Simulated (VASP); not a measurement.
# Y (an interface model) in VASP: further runs

One crystal, Y (an interface model), is run at these levels: LDA; tasks: relaxation of cell and atoms, single point.

Everything below comes from runs of VASP 6.6.1. Logs are shortened: lines on timing, memory, paths and dates and some standing lists are left out, and cuts for length are marked.

## (1) The structure

The cell holds a interface, 8 atoms: a = 3.534 Å, b = 3.534 Å, c = 22.065 Å, α = 90.00°, β = 90.00°, γ = 120.00°.

The cell was built by a generator and needn't be a form met in nature.

## (2) Relaxation of cell and atoms, LDA

INCAR reads:

```
  PREC = Accurate
  ENCUT = 520
  EDIFF = 1E-7
  ISMEAR = 1
  SIGMA = 0.1
  LREAL = F
  LASPH = T
  NELM = 120
  ALGO = Fast
  ISIF = 3
  LWAVE = F
  LCHARG = F
  IBRION = 2
  NSW = 90
  EDIFFG = -0.01
  LATTICE_CONSTRAINTS = .FALSE. .FALSE. .TRUE.
  KPAR = 2
```

KPOINTS reads:

```
Automatic mesh
0
Gamma
  15 15 4
```

POSCAR reads:

```
Y
1.0
    3.5335552300      0.0000000000      0.0000000000
   -1.7667776200      3.0601486400      0.0000000000
    0.0000000000      0.0000000000     22.0650893400
Y
8
Direct
    0.0000000000      0.0000000000      0.0000000000
    0.3333330000      0.6666670000      0.1250000000
    0.0000000000      0.0000000000      0.2500000000
    0.3333330000      0.6666670000      0.3750000000
    0.6666670000      0.3333330000      0.5000000000
    0.3333330000      0.6666670000      0.6250000000
    0.6666670000      0.3333330000      0.7500000000
    0.3333330000      0.6666670000      0.8750000000
```

Potentials or basis: VASP PAW LDA potentials, release 64 (Y_sv).

On the command line:

```console
cat potpaw_LDA.64/Y_sv/POTCAR > POTCAR
mpirun -np 2 vasp_std > vasp.out
```

OUTCAR:

```text
PREC = Accurate
   ENCUT = 520
   EDIFF = 1E-7
   ISMEAR = 1
   LREAL = F
   LASPH = T
   NELM = 120
   ISIF = 3
   IBRION = 2
   NSW = 90
   EDIFFG = -0.01

 ion  position               nearest neighbor table
   1  0.000  0.000  0.000-   2 3.43   8 3.43   2 3.43   8 3.43   2 3.43   8 3.43
   2  0.333  0.667  0.125-   1 3.43   3 3.43   1 3.43   3 3.43   1 3.43   3 3.43
   3  0.000  0.000  0.250-   2 3.43   4 3.43   2 3.43   4 3.43   2 3.43   4 3.43
   4  0.333  0.667  0.375-   5 3.43   3 3.43   5 3.43   3 3.43   3 3.43   5 3.43
   5  0.667  0.333  0.500-   4 3.43   6 3.43   4 3.43   6 3.43   4 3.43   6 3.43
   6  0.333  0.667  0.625-   5 3.43   7 3.43   5 3.43   7 3.43   5 3.43   7 3.43
   7  0.667  0.333  0.750-   6 3.43   8 3.43   6 3.43   8 3.43   6 3.43   8 3.43
   8  0.333  0.667  0.875-   7 3.43   1 3.43   7 3.43   1 3.43   1 3.43   7 3.43

  LATTYP: Found a hexagonal cell.
 ALAT       =     3.5335552300
 C/A-ratio  =     6.2444444487

  Lattice vectors:

 A1 = (   3.5335552300,   0.0000000000,   0.0000000000)
 A2 = (  -1.7667776200,   3.0601486400,   0.0000000000)
 A3 = (   0.0000000000,   0.0000000000,  22.0650893400)

Analysis of symmetry for initial positions (statically):
=====================================================================
 Subroutine PRICEL returns:
 Original cell was already a primitive cell.

 Routine SETGRP: Setting up the symmetry group for a
 hexagonal supercell.

 Subroutine GETGRP returns: Found 24 space group operations
 (whereof  6 operations were pure point group operations)
 out of a pool of 24 trial point group operations.

The static configuration has the point symmetry C_3v.
 The point group associated with its full space group is D_6h.

Analysis of symmetry for dynamics (positions and initial velocities):
=====================================================================
 Subroutine PRICEL returns:
 Original cell was already a primitive cell.

 Routine SETGRP: Setting up the symmetry group for a
 hexagonal supercell.

 Subroutine GETGRP returns: Found 24 space group operations
 (whereof  6 operations were pure point group operations)
 out of a pool of 24 trial point group operations.

The dynamic configuration has the point symmetry C_3v.
 The point group associated with its full space group is D_6h.

 Subroutine INISYM returns: Found 24 space group operations
 (whereof  6 operations are pure point group operations),
 and found     1 'primitive' translations

----------------------------------------------------------------------------------------

                                     Primitive cell

  volume of cell :     238.5943

  direct lattice vectors                    reciprocal lattice vectors
     3.533555230  0.000000000  0.000000000     0.283001095  0.163390757  0.000000000
    -1.766777620  3.060148640  0.000000000     0.000000000  0.326781512  0.000000000
     0.000000000  0.000000000 22.065089340     0.000000000  0.000000000  0.045320460

  length of vectors
     3.533555230  3.533555272 22.065089340     0.326781516  0.326781512  0.045320460

  position of ions in fractional coordinates (direct lattice)
     0.000000000  0.000000000  0.000000000
     0.333333000  0.666667000  0.125000000
     0.000000000  0.000000000  0.250000000
     0.333333000  0.666667000  0.375000000
     0.666667000  0.333333000  0.500000000
     0.333333000  0.666667000  0.625000000
     0.666667000  0.333333000  0.750000000
     0.333333000  0.666667000  0.875000000

  ion indices of the primitive-cell ions
   primitive index   ion index
                 1           1
                 2           2
                 3           3
                 4           4
                 5           5
                 6           6
                 7           7
[... 95 lines left out ...]
  Fermi-wavevector in a.u.,A,eV,Ry     =   1.174039  2.218611 18.753815  1.378367
  Thomas-Fermi vector in A             =   2.310442
   LORBIT       =      0    0 simple, 1 ext, 2 COOP (PROOUT), +10 PAW based schemes
   GGA     = CA    functional components
   LHFCALC =     F    Hartree Fock is set to
   AEXX    =    0.0000 exact exchange contribution
   IVDW    =     0    specifies the selected vdW correction
   LEPSILON=     F    determine dielectric tensor
   LRPA    =     F    only Hartree local field effects (RPA)
 conjugate gradient relaxation of ions
 non-spin polarized calculation
 RMM-DIIS sequential band-by-band and
 Methfessel and Paxton  Order N= 1 SIGMA  =   0.10
  energy-cutoff  :      520.00
  volume of cell :      238.59
 maximum number of plane-waves:      6527
 NGX is ok and might be reduce to    28
   NGX = 13   NGY = 13   NGZ = 83

--------------------------------------- Ionic step        1  -------------------------------------------

 number of electron      88.0000001 magnetization

 Free energy of the ion-electron system (eV)
  ---------------------------------------------------
  ext. energy  EPLUGINS =         0.00000000
  ---------------------------------------------------
  free energy    TOTEN  =       -55.60233226 eV

  energy without entropy =      -55.59833508  energy(sigma->0) =      -55.60099986

------------------------ aborting loop because EDIFF is reached ----------------------------------------

  FORCE on cell =-STRESS in cart. coord.  units (eV):
  Direction    XX          YY          ZZ          XY          YZ          ZX
  --------------------------------------------------------------------------------------
  -------------------------------------------------------------------------------------
  Total       -1.0701805     -1.0701805      0.4300554      0.0000000      0.0000000      0.0000000
  in kB       -7.1863360     -7.1863362      2.8878519      0.0000000      0.0000000      0.0000000
  external PRESSURE =      -3.8282734 kB  Pullay stress =       0.0000000 kB

 VOLUME and BASIS-vectors are now :
 -----------------------------------------------------------------------------
  energy-cutoff  :      520.00
  volume of cell :      238.59
      direct lattice vectors                 reciprocal lattice vectors
     3.533555230  0.000000000  0.000000000     0.283001095  0.163390757  0.000000000
    -1.766777620  3.060148640  0.000000000     0.000000000  0.326781512  0.000000000
     0.000000000  0.000000000 22.065089340     0.000000000  0.000000000  0.045320460

 POSITION                                       TOTAL-FORCE (eV/Angst)
 -----------------------------------------------------------------------------------
      0.00000      0.00000      0.00000         0.000000     -0.000000      0.005072
     -0.00000      2.04010      2.75814         0.000000      0.000000      0.000000
      0.00000      0.00000      5.51627         0.000000     -0.000000     -0.005072
     -0.00000      2.04010      8.27441        -0.000000      0.000000      0.000000
      1.76678      1.02005     11.03254         0.000000      0.000000      0.005072
     -0.00000      2.04010     13.79068        -0.000000     -0.000000      0.000000
      1.76678      1.02005     16.54882         0.000000     -0.000000     -0.005072
     -0.00000      2.04010     19.30695        -0.000000      0.000000      0.000000
 -----------------------------------------------------------------------------------
    total drift:                                0.002552     -0.001473      0.000000

  FREE ENERGIE OF THE ION-ELECTRON SYSTEM (eV)
  ---------------------------------------------------
  free  energy   TOTEN  =       -55.6023322551 eV

  energy  without entropy=      -55.5983350835  energy(sigma->0) =      -55.60099986

--------------------------------------- Ionic step        2  -------------------------------------------

 number of electron      88.0000002 magnetization

 Free energy of the ion-electron system (eV)
  ---------------------------------------------------
  ext. energy  EPLUGINS =         0.00000000
  ---------------------------------------------------
  free energy    TOTEN  =       -55.60300719 eV

  energy without entropy =      -55.59900848  energy(sigma->0) =      -55.60167429

 E-fermi :   3.3200     XC(G=0): -10.0123

 val. band max:        3.3200053611   @ k =   0.1333   0.1333   0.2500
 cond. band min:       3.3223584842   @ k =   0.2000   0.2000   0.0000
 fundamental gap:      0.0023531231
 Fermi energy:         3.3200429738

 k-point     1 :       0.0000    0.0000    0.0000
  band No.  band energies     occupation
      1     -38.9314      2.00000
      2     -38.9168      2.00000
      3     -38.9130      2.00000
      4     -38.8771      2.00000
      5     -38.8723      2.00000
      6     -38.8359      2.00000
[... 1309 lines left out ...]
     51       4.2390     -0.00000
     52       4.2561     -0.00000

 [... further k-points ...]

------------------------ aborting loop because EDIFF is reached ----------------------------------------

  FORCE on cell =-STRESS in cart. coord.  units (eV):
  Direction    XX          YY          ZZ          XY          YZ          ZX
  --------------------------------------------------------------------------------------
  -------------------------------------------------------------------------------------
  Total       -1.1829782     -1.1829783      0.0636411      0.0000000      0.0000000      0.0000000
  in kB       -7.9232326     -7.9232328      0.4262491      0.0000000      0.0000000      0.0000000
  external PRESSURE =      -5.1400721 kB  Pullay stress =       0.0000000 kB

 VOLUME and BASIS-vectors are now :
 -----------------------------------------------------------------------------
  energy-cutoff  :      520.00
  volume of cell :      239.21
      direct lattice vectors                 reciprocal lattice vectors
     3.533555230  0.000000000  0.000000000     0.283001095  0.163390757  0.000000000
    -1.766777620  3.060148640  0.000000000     0.000000000  0.326781512  0.000000000
     0.000000000  0.000000000 22.122312432     0.000000000  0.000000000  0.045203231

 POSITION                                       TOTAL-FORCE (eV/Angst)
 -----------------------------------------------------------------------------------
     -1.76678      3.06015      0.00025         0.000000     -0.000000      0.003984
     -0.00000      2.04010      2.76529         0.000000      0.000000     -0.000000
      1.76678      3.06015      5.53033        -0.000000     -0.000000     -0.003984
     -0.00000      2.04010      8.29587         0.000000     -0.000000     -0.000000
      1.76678      1.02005     11.06140         0.000000      0.000000      0.003984
     -0.00000      2.04010     13.82645        -0.000000     -0.000000     -0.000000
      1.76678      1.02005     16.59149        -0.000000      0.000000     -0.003984
     -0.00000      2.04010     19.35702         0.000000      0.000000     -0.000000
 -----------------------------------------------------------------------------------
    total drift:                                0.002552     -0.001473      0.000000

  FREE ENERGIE OF THE ION-ELECTRON SYSTEM (eV)
  ---------------------------------------------------
  free  energy   TOTEN  =       -55.6030071903 eV

  energy  without entropy=      -55.5990084757  energy(sigma->0) =      -55.60167429

 reached required accuracy - stopping structural energy minimisation
```

Wall time 44 min (2 MPI ranks of Intel Xeon Platinum 8259CL at 2.50GHz (Skylake/Cascade Lake), shared host); peak memory 0.78 GiB.

Results:

```yaml
Free_energy: -55.6030 eV
Relaxed_volume: 29.90 Å³/atom
Relaxed_cell: a = 3.534 Å, b = 3.534 Å, c = 22.122 Å, α = 90.00°, β = 90.00°, γ = 120.00°
Space_group_after_relaxing_to_0.05_Å: P6_3/mmc (No. 194)
Energy_gained_by_relaxing: 0.1 meV/atom
Ionic_steps: 2
Pressure_after_relaxing: -0.5 GPa
Largest_force_after_relaxing: 0.004 eV/Å
Band_gap_on_the_k_mesh: none (metal or under the smearing width)
```

Forces on the atoms (eV/Å):
```
Y    0.000  0.000  0.004
Y    0.000  0.000  0.000
Y    0.000  0.000 -0.004
Y    0.000  0.000  0.000
Y    0.000  0.000  0.004
Y    0.000  0.000  0.000
Y    0.000  0.000 -0.004
Y    0.000  0.000  0.000
```

Step by step:
```
step  energy change (eV)  largest force (eV/Å)  pressure (GPa)  volume (Å³)
   1              0.0000                0.0051           -0.38       238.59
   2             -0.0007                0.0040           -0.51       239.21
```

Final structure:
```
Y
1.0
     3.53356    0.00000    0.00000
    -1.76678    3.06015    0.00000
     0.00000    0.00000   22.12231
Y
8
Direct
  0.00000 0.00000 0.00001
  0.33333 0.66667 0.12500
  0.00000 0.00000 0.24999
  0.33333 0.66667 0.37500
  0.66667 0.33333 0.50001
  0.33333 0.66667 0.62500
  0.66667 0.33333 0.74999
  0.33333 0.66667 0.87500
```

Levels at points of the mesh, in eV from the Fermi level:
| k point | band 41 | band 42 | band 43 | band 44 | band 45 | band 46 | band 47 | band 48 |
| --- | --- | --- | --- | --- | --- | --- | --- | --- |
| (0.00, 0.00, 0.00) | 0.86 | 0.88 | 0.93 | 0.97 | 1.28 | 1.55 | 1.55 | 1.58 |
| (0.00, 0.00, 0.50) | 0.78 | 0.78 | 1.14 | 1.14 | 1.30 | 1.30 | 1.60 | 1.60 |

## (3) Single point, LDA

This run uses another cell than the first one, of 29.90 Å³/atom, 1.003 times its volume.

INCAR reads:

```
SYSTEM = Y
PREC     = Accurate       ! precision mode
ENCUT    = 520            ! plane-wave cutoff, eV
EDIFF    = 1E-7           ! SCF threshold, eV
ISMEAR   = 1              ! smearing method
SIGMA    = 0.1            ! smearing width, eV
LREAL    = .False.        ! projectors in reciprocal space
LASPH    = .True.         ! aspherical terms in the spheres
NELM     = 80             ! most SCF steps
ALGO     = Fast           ! electronic algorithm
ISIF     = 2              ! what is computed and relaxed
LWAVE    = .False.        ! write WAVECAR
LCHARG   = .False.        ! write CHGCAR
KPAR     = 2
```

KPOINTS reads:

```
regular mesh
0
Gamma
  15 15 4
  0 0 0
```

POSCAR reads:

```
Y                                       
1.0
    3.5335552300      0.0000000000      0.0000000000
   -1.7667776200      3.0601486400      0.0000000000
    0.0000000000      0.0000000000     22.1223124321
  Y             
     8
Direct
     0.0000000000000000    1.0000000000000000    0.0000110886675110
     0.3333330000000032    0.6666669999999968    0.1250000000000000
     1.0000000000000000    1.0000000000000000    0.2499889113324890
     0.3333330000000032    0.6666669999999968    0.3750000000000000
     0.6666669999999968    0.3333330000000032    0.5000110886675110
     0.3333330000000032    0.6666669999999968    0.6250000000000000
     0.6666669999999968    0.3333330000000032    0.7499889113324890
     0.3333330000000032    0.6666669999999968    0.8750000000000000
```

Potentials or basis: VASP PAW LDA potentials, release 64 (Y_sv).

On the command line:

```console
cat potpaw_LDA.64/Y_sv/POTCAR > POTCAR
mpirun -np 2 vasp_std > vasp.out
```

Wall time 34 min (2 MPI ranks of Intel Xeon Platinum 8259CL at 2.50GHz (Skylake/Cascade Lake), shared host); peak memory 0.77 GiB.

Results (log left out):

| Item | Value |
| --- | --- |
| Free energy | -55.6030 eV |
| Pressure | -0.5 GPa |
| Largest force | 0.004 eV/Å |
| Band gap on the k mesh | none (metal or under the smearing width) |

Forces in eV/Å, atoms in the order of the input:
```
Y    0.000  0.000  0.004
Y    0.000  0.000  0.000
Y    0.000  0.000 -0.004
Y    0.000  0.000  0.000
Y    0.000  0.000  0.004
Y    0.000  0.000  0.000
Y    0.000  0.000 -0.004
Y    0.000  0.000  0.000
```

Stress tensor (GPa, compression positive):
```
-0.78  0.00  0.00
 0.00 -0.78  0.00
 0.00  0.00  0.06
```

Levels at points of the mesh, in eV from the Fermi level:
```tsv
k point	band 42	band 43	band 44	band 45	band 46	band 47
(0.00, 0.00, 0.00)	0.88	0.93	0.97	1.28	1.55	1.55
(0.00, 0.00, 0.50)	0.78	1.14	1.14	1.30	1.30	1.60
```
